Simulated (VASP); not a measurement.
# AlAs in VASP: one cell, several levels of theory

What does VASP give for zincblende AlAs, under -4.0 % biaxial strain in x and y, free along z, the cell held fixed? Runs: PBE, r2SCAN. The results are then set beside those of the unnamed code for the same cell.

Code: VASP 6.6.1. PAW datasets, plane waves. The values are computed, spin-unpolarised, and not measurements.

## Step 1: The cell

The cell comes from an earlier relaxation with r2SCAN in another program, then strained, with the atoms relaxed again.

The symmetry is I-4m2 (No. 119, tetragonal); conventional cell a = 3.854 Å, c = 5.885 Å, 21.86 Å³ an atom. Al has 4 As at 2.42 Å; As has 4 Al at 2.42 Å.

As a file:

```cif
data_structure
_symmetry_space_group_name_H-M 'I-4m2'
_symmetry_Int_Tables_number 119
_cell_length_a 3.8543
_cell_length_b 3.8543
_cell_length_c 5.8848
_cell_angle_alpha 90.000
_cell_angle_beta 90.000
_cell_angle_gamma 90.000
_cell_volume 87.42
loop_
_atom_site_label
_atom_site_type_symbol
_atom_site_symmetry_multiplicity
_atom_site_Wyckoff_symbol
_atom_site_fract_x
_atom_site_fract_y
_atom_site_fract_z
_atom_site_occupancy
Al1 Al 2 a 0.00000 0.00000 0.00000 1
As1 As 2 d 0.50000 0.00000 0.25000 1
```

## Step 2: PBE

Contents of INCAR:

```
ENCUT = 520.000000
SIGMA = 0.020000
EDIFF = 1.00e-07
GGA = PE
PREC = Accurate
IBRION = -1
ISIF = 2
ISMEAR = -1
NBANDS = 11
NELM = 120
NSW = 0
LASPH = .TRUE.
LCHARG = .TRUE.
LELF = .TRUE.
LWAVE = .FALSE.
LREAL = .FALSE.
```

Contents of KPOINTS:

```
KPOINTS created by Atomic Simulation Environment
0
Gamma
8 8 8
0 0 0
```

Contents of KPOINTS_OPT:

```
special points
7
Reciprocal
0.0000000000 0.0000000000 0.0000000000 1
-0.5000000000 -0.5000000000 0.0000000000 1
-0.3750000000 -0.3750000000 0.2500000000 1
-0.3750000000 0.0000000000 0.3750000000 1
0.0000000000 0.0000000000 0.5000000000 1
-0.5000000000 -0.2500000000 0.2500000000 1
0.0000000000 0.5000000000 0.5000000000 1
```

Contents of POSCAR:

```
Al As
 1.0000000000000000
     0.0000000000000000    2.7253676522000001    2.9424212194999999
     2.7253676522000001    0.0000000000000000    2.9424212194999999
     2.7253676522000001    2.7253676522000001    0.0000000000000000
 Al  As
   1   1
Cartesian
  0.0000000000000000  0.0000000000000000  0.0000000000000000
  1.3626838261000001  1.3626838261000001  1.4712106097500000
```

Potentials: the recommended PBE PAW datasets, 8 valence electrons in the neutral cell.

Command:

```bash
mpirun -np 1 vasp_std
```

Printed to the terminal (iteration lines stand in OSZICAR):

```text
POSCAR found type information on POSCAR AlAs
 POSCAR found :  2 types and       2 ions
 LDA part: xc-table for (Slater+PW92), standard interpolation
 POSCAR, INCAR and KPOINTS ok, starting setup
 FFT: planning ... GRIDC
 FFT: planning ... GRID_SOFT
 FFT: planning ... GRID
 WAVECAR not read
 entering main loop
 Start KPOINTS_OPT (optional k-point list driver)
k-point batch [1-7\7]
```

OSZICAR:

```text
N       E                     dE             d eps       ncg     rms          rms(c)
DAV:   1     0.145444302343E+02    0.14544E+02   -0.30817E+03  1306   0.554E+02
DAV:   2    -0.854683756677E+01   -0.23091E+02   -0.22228E+02  1725   0.890E+01
DAV:   3    -0.952481282663E+01   -0.97798E+00   -0.97539E+00  1633   0.181E+01
DAV:   4    -0.953261894067E+01   -0.78061E-02   -0.78055E-02  1530   0.194E+00
DAV:   5    -0.953275957789E+01   -0.14064E-03   -0.14064E-03  1621   0.255E-01    0.333E+00
DAV:   6    -0.933443999006E+01    0.19832E+00   -0.33069E-01  1444   0.211E+00    0.194E+00
DAV:   7    -0.929714355453E+01    0.37296E-01   -0.17743E-01  1521   0.167E+00    0.692E-01
DAV:   8    -0.929761424025E+01   -0.47069E-03   -0.11348E-02  1441   0.507E-01    0.108E-01
DAV:   9    -0.929772346428E+01   -0.10922E-03   -0.40764E-04  1574   0.117E-01    0.573E-02
DAV:  10    -0.929783302240E+01   -0.10956E-03   -0.13952E-04  1425   0.642E-02    0.695E-03
DAV:  11    -0.929783733810E+01   -0.43157E-05   -0.16697E-05  1587   0.187E-02    0.587E-03
DAV:  12    -0.929783715960E+01    0.17850E-06   -0.23508E-06  1487   0.712E-03    0.242E-03
DAV:  13    -0.929783729352E+01   -0.13392E-06   -0.10558E-07  1097   0.182E-03    0.133E-03
DAV:  14    -0.929783729232E+01    0.12012E-08   -0.48006E-08   796   0.102E-03
   1 F= -.92978373E+01 E0= -.92978373E+01  d E =-.249591E-11
       N       E                     dE             ncg
DAV:   1     0.947439776025E+03   -0.16450E+04      154
DAV:   2     0.786202897224E+03   -0.16124E+03      215
DAV:   3     0.780160254803E+03   -0.60426E+01      211
DAV:   4     0.780121476993E+03   -0.38778E-01      203
DAV:   5     0.780120766719E+03   -0.71027E-03      195
DAV:   6     0.780120744779E+03   -0.21940E-04      208
DAV:   7     0.780120743990E+03   -0.78865E-06      189
DAV:   8     0.780120743962E+03   -0.28513E-07      192
```

The lines after F= are the extra pass for the points of KPOINTS_OPT, at fixed density; their E is not a total energy.

Parts of OUTCAR:

```text
k-points           NKPTS =     59   k-points in BZ     NKDIM =     59   number of bands    NBANDS=     11

   NELECT =       8.0000    total number of electrons

   dimension x,y,z NGX =    30 NGY =   30 NGZ =   30
   dimension x,y,z NGXF=    60 NGYF=   60 NGZF=   60

  energy-cutoff  :      520.00
  volume of cell :       43.71
      direct lattice vectors                 reciprocal lattice vectors
     0.000000000  2.725367652  2.942421219    -0.183461486  0.183461486  0.169928084
     2.725367652  0.000000000  2.942421219     0.183461486 -0.183461486  0.169928084
     2.725367652  2.725367652  0.000000000     0.183461486  0.183461486 -0.169928084

 k-points in reciprocal lattice and weights: KPOINTS created by Atomic Simulation Env
   0.00000000  0.00000000  0.00000000       0.002
   0.12500000  0.00000000  0.00000000       0.016
   0.25000000  0.00000000  0.00000000       0.016
   0.37500000  0.00000000  0.00000000       0.016
   0.50000000  0.00000000  0.00000000       0.008
   0.12500000  0.12500000  0.00000000       0.004
   0.25000000  0.12500000  0.00000000       0.016
   0.37500000  0.12500000  0.00000000       0.016
[... 51 more k-points ...]

 E-fermi :   4.7867

 k-point     1 :       0.0000    0.0000    0.0000
  band No.  band energies     occupation
      1      -7.8575      2.00000
      2       3.9289      2.00000
      3       4.3646      2.00000
      4       4.3646      2.00000
      5       6.5165      0.00000
      6       8.5541      0.00000
      7       8.5541      0.00000
      8       8.6629      0.00000
      9      12.4993      0.00000
     10      13.2936      0.00000
     11      14.0392      0.00000

 k-point     2 :       0.1250    0.0000    0.0000
  band No.  band energies     occupation
      1      -7.6965      2.00000
      2       2.7655      2.00000
      3       3.8877      2.00000
      4       4.2344      2.00000
      5       7.2022      0.00000
      6       8.7465      0.00000
      7       8.8590      0.00000
      8       9.1737      0.00000
      9      12.0743      0.00000
     10      13.2420      0.00000
     11      14.0061      0.00000

 k-point     3 :       0.2500    0.0000    0.0000
  band No.  band energies     occupation
      1      -7.2479      2.00000
      2       0.7630      2.00000
      3       3.4695      2.00000
      4       3.9796      2.00000
      5       6.9025      0.00000
      6       9.0684      0.00000
      7       9.3455      0.00000
      8      10.8617      0.00000
      9      12.4172      0.00000
     10      12.7820      0.00000
     11      13.9072      0.00000

 k-point     4 :       0.3750    0.0000    0.0000
  band No.  band energies     occupation
      1      -6.6614      2.00000
      2      -0.8495      2.00000
      3       3.1457      2.00000
      4       3.7804      2.00000
      5       6.4933      0.00000
      6       8.8951      0.00000
      7       9.3550      0.00000
      8      12.0839      0.00000
      9      13.6831      0.00000
     10      13.7882      0.00000
     11      14.7165      0.00000

 k-point     5 :       0.5000    0.0000    0.0000
  band No.  band energies     occupation
      1      -6.3432      2.00000
      2      -1.5200      2.00000
      3       3.0278      2.00000
      4       3.7094      2.00000
      5       6.3413      0.00000
      6       8.7857      0.00000
      7       9.2546      0.00000
      8      12.0839      0.00000
      9      15.3427      0.00000
     10      15.6166      0.00000
     11      16.1420      0.00000

 k-point     6 :       0.1250    0.1250    0.0000
  band No.  band energies     occupation
      1      -7.6620      2.00000
      2       2.6029      2.00000
      3       3.8972      2.00000
      4       3.8972      2.00000
      5       7.8525      0.00000
      6       8.1064      0.00000
      7       9.3671      0.00000
      8       9.3671      0.00000
      9      10.8817      0.00000
     10      14.2446      0.00000
     11      14.2919      0.00000

 k-point     7 :       0.2500    0.1250    0.0000
  band No.  band energies     occupation
      1      -7.3241      2.00000
      2       1.2175      2.00000
      3       3.3044      2.00000
      4       3.5518      2.00000
      5       7.8301      0.00000
      6       8.5199      0.00000
      7       9.7489      0.00000
      8      10.0826      0.00000
      9      11.5072      0.00000
     10      14.0194      0.00000
     11      15.1465      0.00000

[... the tables of k-points 8 to 59 left out ...]

  Total        1.9984430      1.9984430      0.6855088      0.0000000      0.0000000     -0.0000000
  in kB       73.2516333     73.2516333     25.1268798      0.0000000      0.0000000     -0.0000000
  external PRESSURE =      57.2100488 kB  Pullay stress =       0.0000000 kB

 POSITION                                       TOTAL-FORCE (eV/Angst)
 -----------------------------------------------------------------------------------
      0.00000      0.00000      0.00000         0.000000      0.000000      0.000000
      1.36268      1.36268      1.47121        -0.000000     -0.000000      0.000000
 -----------------------------------------------------------------------------------
    total drift:                               -0.000000     -0.000000     -0.000000

  FREE ENERGIE OF THE ION-ELECTRON SYSTEM (eV)
  ---------------------------------------------------
  free  energy   TOTEN  =        -9.2978372923 eV

  energy  without entropy=       -9.2978372923  energy(sigma->0) =       -9.29783729
```

Hardware: 1 MPI rank of Intel Xeon Platinum 8488C, shared host.

The levels at the points of KPOINTS_OPT are read from vasprun.xml.

Levels at the named points, in eV from the top of band v (v: the last filled band by count, c: the next):

```csv
point,v−1,v,c,c+1
Γ,0.00,0.00,2.15,4.19
X,-2.03,-2.03,1.50,2.63
U,-3.69,-1.64,2.46,5.54
K,-3.70,-2.20,1.89,4.60
L,-1.34,-0.66,1.98,4.42
W,-3.43,-3.08,4.40,5.69
```

The PBE gap is 1.10 eV and indirect (Γ to (0.00, 0.50, 0.50)), with 2.15 eV as the least direct one. The pressure is 5.72 GPa; the forces vanish within 0.01 eV/Å.

Axes a, b and c in the maps are those of this run's conventional cell (a, b, c = 3.854, 3.854, 5.885 Å).

Density in a lattice plane of the grid's cell (edges 3.85 and 5.88 Å, at 0.000 of the third edge), which holds Al and As.

Ten even steps from '0' (-0.35 e/Å³) to '9' (0.66 e/Å³):
```
3444444444444444
4444444333444444
5554443333344455
5444433333334444
4444333333333444
4443333333333344
3333333333333333
3333333333333333
3333334444433333
3333444444444333
3334455666554433
3344567888765443
3445678888876544
4445788535887544
4456897202798654
5567898535898765
5567899989998765
4567788888887765
3456666666666654
3345555545555543
```
Columns run along the first of these edges and rows up along the second, over one cell in 16 and 20 even steps from the bottom left corner. Atoms in the plane (fractional): Al at (0.00, 0.00), As at (0.50, 0.25).

ELF in the same plane.

Values, 12 rows by 8 columns:
```
0.10 0.14 0.26 0.20 0.13 0.20 0.26 0.14
0.39 0.34 0.20 0.06 0.03 0.06 0.20 0.34
0.25 0.20 0.10 0.03 0.01 0.03 0.10 0.20
0.08 0.07 0.04 0.03 0.03 0.03 0.04 0.07
0.02 0.03 0.04 0.09 0.13 0.09 0.04 0.03
0.01 0.03 0.16 0.42 0.54 0.42 0.16 0.03
0.02 0.13 0.49 0.73 0.78 0.73 0.49 0.13
0.08 0.34 0.70 0.74 0.66 0.74 0.70 0.34
0.25 0.61 0.83 0.67 0.32 0.67 0.83 0.61
0.39 0.79 0.92 0.84 0.66 0.84 0.92 0.79
0.09 0.75 0.92 0.86 0.78 0.86 0.92 0.75
0.00 0.16 0.66 0.64 0.54 0.64 0.66 0.16
```
Columns run along the first of these edges and rows up along the second, over one cell in 8 and 12 even steps from the bottom left corner. Atoms in the plane (fractional): Al at (0.00, 0.00), As at (0.50, 0.25).

Both are smooth fields of the valence electrons: close to the nuclei they are not physical.

The highest ELF values outside the cores: 0.93 on the As–Al line, 1.2 Å from As.

## Step 3: r2SCAN at this geometry

Contents of INCAR:

```
ENCUT = 520.000000
SIGMA = 0.010000
EDIFF = 1.00e-07
ALGO = Normal
METAGGA = R2SCAN
PREC = Accurate
IBRION = -1
ISIF = 2
ISMEAR = 0
NBANDS = 11
NELM = 120
NSW = 0
LASPH = .TRUE.
LCHARG = .FALSE.
LWAVE = .FALSE.
LREAL = .FALSE.
```

KPOINTS is that of step 2.

KPOINTS_OPT is that of step 2.

POSCAR is that of step 2.

Command:

```bash
mpirun -np 1 vasp_std
```

Standard output, without the iteration lines:

```text
POSCAR found type information on POSCAR AlAs
 POSCAR found :  2 types and       2 ions
 -----------------------------------------------------------------------------
|                                                                             |
|                                                                             |
|     You enforced a specific xc type in the INCAR file but a different       |
|     I HOPE YOU KNOW WHAT YOU ARE DOING!                                     |
|                                                                             |
 -----------------------------------------------------------------------------

 LDA part: xc-table for (None), standard interpolation
 POSCAR, INCAR and KPOINTS ok, starting setup
 FFT: planning ... GRIDC
 FFT: planning ... GRID_SOFT
 FFT: planning ... GRID
 WAVECAR not read
 entering main loop
 Start KPOINTS_OPT (optional k-point list driver)
k-point batch [1-7\7]
```

OSZICAR:

```text
N       E                     dE             d eps       ncg     rms          rms(c)
DAV:   1     0.129391939757E+01    0.12939E+01   -0.31880E+03  1306   0.572E+02
DAV:   2    -0.228351731066E+02   -0.24129E+02   -0.23312E+02  1731   0.926E+01
DAV:   3    -0.238619775209E+02   -0.10268E+01   -0.10241E+01  1630   0.190E+01
DAV:   4    -0.238700964944E+02   -0.81190E-02   -0.81183E-02  1533   0.203E+00
DAV:   5    -0.238702542960E+02   -0.15780E-03   -0.15780E-03  1624   0.277E-01    0.451E+00
DAV:   6    -0.226290345233E+02    0.12412E+01   -0.63389E-01  1473   0.359E+00    0.263E+00
DAV:   7    -0.226301893539E+02   -0.11548E-02   -0.19219E-01  1429   0.205E+00    0.106E+00
DAV:   8    -0.226362652070E+02   -0.60759E-02   -0.11705E-02  1642   0.683E-01    0.213E-01
DAV:   9    -0.226361113428E+02    0.15386E-03   -0.15187E-03  1533   0.169E-01    0.137E-01
DAV:  10    -0.226361459652E+02   -0.34622E-04   -0.11442E-04  1520   0.826E-02    0.400E-02
DAV:  11    -0.226361436544E+02    0.23109E-05   -0.58789E-06  1498   0.120E-02    0.225E-02
DAV:  12    -0.226361442995E+02   -0.64519E-06   -0.40184E-06  1507   0.845E-03    0.459E-03
DAV:  13    -0.226361444609E+02   -0.16130E-06   -0.42098E-07  1448   0.291E-03    0.557E-04
DAV:  14    -0.226361444040E+02    0.56864E-07   -0.13884E-08   793   0.746E-04
   1 F= -.22636144E+02 E0= -.22636144E+02  d E =-.132721E-54
       N       E                     dE             ncg
DAV:   1     0.936744926488E+03   -0.16557E+04      154
DAV:   2     0.765809291800E+03   -0.17094E+03      215
DAV:   3     0.759574888678E+03   -0.62344E+01      203
DAV:   4     0.759532530839E+03   -0.42358E-01      214
DAV:   5     0.759531672183E+03   -0.85866E-03      192
DAV:   6     0.759531643994E+03   -0.28189E-04      214
DAV:   7     0.759531642942E+03   -0.10519E-05      192
DAV:   8     0.759531642903E+03   -0.39681E-07      192
```

Parts of OUTCAR:

```text
k-points           NKPTS =     59   k-points in BZ     NKDIM =     59   number of bands    NBANDS=     11

   NELECT =       8.0000    total number of electrons

   dimension x,y,z NGX =    30 NGY =   30 NGZ =   30
   dimension x,y,z NGXF=    60 NGYF=   60 NGZF=   60

  energy-cutoff  :      520.00
  volume of cell :       43.71
      direct lattice vectors                 reciprocal lattice vectors
     0.000000000  2.725367652  2.942421219    -0.183461486  0.183461486  0.169928084
     2.725367652  0.000000000  2.942421219     0.183461486 -0.183461486  0.169928084
     2.725367652  2.725367652  0.000000000     0.183461486  0.183461486 -0.169928084

 k-points in reciprocal lattice and weights: KPOINTS created by Atomic Simulation Env
   0.00000000  0.00000000  0.00000000       0.002
   0.12500000  0.00000000  0.00000000       0.016
   0.25000000  0.00000000  0.00000000       0.016
   0.37500000  0.00000000  0.00000000       0.016
   0.50000000  0.00000000  0.00000000       0.008
   0.12500000  0.12500000  0.00000000       0.004
   0.25000000  0.12500000  0.00000000       0.016
   0.37500000  0.12500000  0.00000000       0.016
[... 51 more k-points ...]

 E-fermi :   4.2557

 k-point     1 :       0.0000    0.0000    0.0000
  band No.  band energies     occupation
      1      -8.5410      2.00000
      2       3.6906      2.00000
      3       4.1482      2.00000
      4       4.1482      2.00000
      5       6.9620      0.00000
      6       8.7573      0.00000
      7       8.7573      0.00000
      8       8.8777      0.00000
      9      12.7609      0.00000
     10      13.9762      0.00000
     11      14.3520      0.00000

 k-point     2 :       0.1250    0.0000    0.0000
  band No.  band energies     occupation
      1      -8.3726      2.00000
      2       2.5727      2.00000
      3       3.6565      2.00000
      4       4.0167      2.00000
      5       7.5608      0.00000
      6       8.9847      0.00000
      7       9.0744      0.00000
      8       9.4379      0.00000
      9      12.3604      0.00000
     10      13.5673      0.00000
     11      14.6743      0.00000

 k-point     3 :       0.2500    0.0000    0.0000
  band No.  band energies     occupation
      1      -7.9037      2.00000
      2       0.5092      2.00000
      3       3.2220      2.00000
      4       3.7564      2.00000
      5       7.2026      0.00000
      6       9.3042      0.00000
      7       9.5797      0.00000
      8      11.2680      0.00000
      9      12.7603      0.00000
     10      13.1109      0.00000
     11      14.4846      0.00000

 k-point     4 :       0.3750    0.0000    0.0000
  band No.  band energies     occupation
      1      -7.2915      2.00000
      2      -1.1712      2.00000
      3       2.8851      2.00000
      4       3.5505      2.00000
      5       6.7767      0.00000
      6       9.1173      0.00000
      7       9.5803      0.00000
      8      12.5368      0.00000
      9      14.1788      0.00000
     10      14.1895      0.00000
     11      15.2849      0.00000

 k-point     5 :       0.5000    0.0000    0.0000
  band No.  band energies     occupation
      1      -6.9601      2.00000
      2      -1.8705      2.00000
      3       2.7621      2.00000
      4       3.4767      2.00000
      5       6.6193      0.00000
      6       9.0025      0.00000
      7       9.4717      0.00000
      8      12.5401      0.00000
      9      15.9963      0.00000
     10      16.1511      0.00000
     11      16.6418      0.00000

 k-point     6 :       0.1250    0.1250    0.0000
  band No.  band energies     occupation
      1      -8.3367      2.00000
      2       2.4144      2.00000
      3       3.6746      2.00000
      4       3.6746      2.00000
      5       8.2166      0.00000
      6       8.3561      0.00000
      7       9.5999      0.00000
      8       9.5999      0.00000
      9      11.1558      0.00000
     10      14.6208      0.00000
     11      14.9335      0.00000

 k-point     7 :       0.2500    0.1250    0.0000
  band No.  band energies     occupation
      1      -7.9834      2.00000
      2       0.9886      2.00000
      3       3.0754      2.00000
      4       3.3198      2.00000
      5       8.0879      0.00000
      6       8.8185      0.00000
      7      10.0160      0.00000
      8      10.3486      0.00000
      9      11.8837      0.00000
     10      14.3817      0.00000
     11      15.7955      0.00000

[... the tables of k-points 8 to 59 left out ...]

  Total        1.4885018      1.4885018     -0.0058859      0.0000000      0.0000000      0.0000000
  in kB       54.5600709     54.5600709     -0.2157424      0.0000000      0.0000000      0.0000000
  external PRESSURE =      36.3014664 kB  Pullay stress =       0.0000000 kB

 POSITION                                       TOTAL-FORCE (eV/Angst)
 -----------------------------------------------------------------------------------
      0.00000      0.00000      0.00000        -0.000000     -0.000000     -0.000000
      1.36268      1.36268      1.47121         0.000000      0.000000      0.000000
 -----------------------------------------------------------------------------------
    total drift:                                0.000002      0.000002      0.000002

  FREE ENERGIE OF THE ION-ELECTRON SYSTEM (eV)
  ---------------------------------------------------
  free  energy   TOTEN  =       -22.6361444040 eV

  energy  without entropy=      -22.6361444040  energy(sigma->0) =      -22.63614440
```

Hardware: 1 MPI rank of Intel Xeon Platinum 8488C, shared host.

The levels at the points of KPOINTS_OPT are read from vasprun.xml.

Band energies at the special points (eV, zero at the top of v, the last band that the electrons fill by count):

```csv
point,v−1,v,c,c+1
Γ,0.00,0.00,2.81,4.61
X,-2.09,-2.09,1.88,3.04
U,-3.78,-1.68,2.87,6.04
K,-3.79,-2.27,2.28,5.05
L,-1.39,-0.67,2.47,4.85
W,-3.52,-3.14,4.81,6.21
```

Gap with r2SCAN: 1.45 eV, valence top at Γ, conduction bottom at (0.00, 0.50, 0.50). Least direct gap: 2.81 eV. The pressure is 3.63 GPa; the forces vanish within 0.01 eV/Å.

## Step 4: Results

```
 level  gap (eV)  pressure (GPa)  unnamed: gap (eV)  unnamed: pressure (GPa)
   PBE      1.10            5.72              1.11                    5.50
r2SCAN      1.45            3.63              1.46                    3.65
```

The gap runs from 1.10 eV (PBE) to 1.45 eV (r2SCAN). The pressure is highest with PBE (5.7 GPa) and lowest with r2SCAN (3.6 GPa), which orders the cells that they would relax to. The two programs agree on the gap within 0.02 eV, far less than the spread between functionals. The two codes have different PAW datasets and cutoffs. VASP's cell holds 8 valence electrons and the unnamed code's 18.

Wall time of the runs with 2 atoms in the input: PBE single point, 24 s; r2SCAN single point, 96 s. They ran on one MPI rank of Intel Xeon Platinum 8488C. This isn't a like-for-like benchmark. The machines were shared with other jobs, which can slow a run.
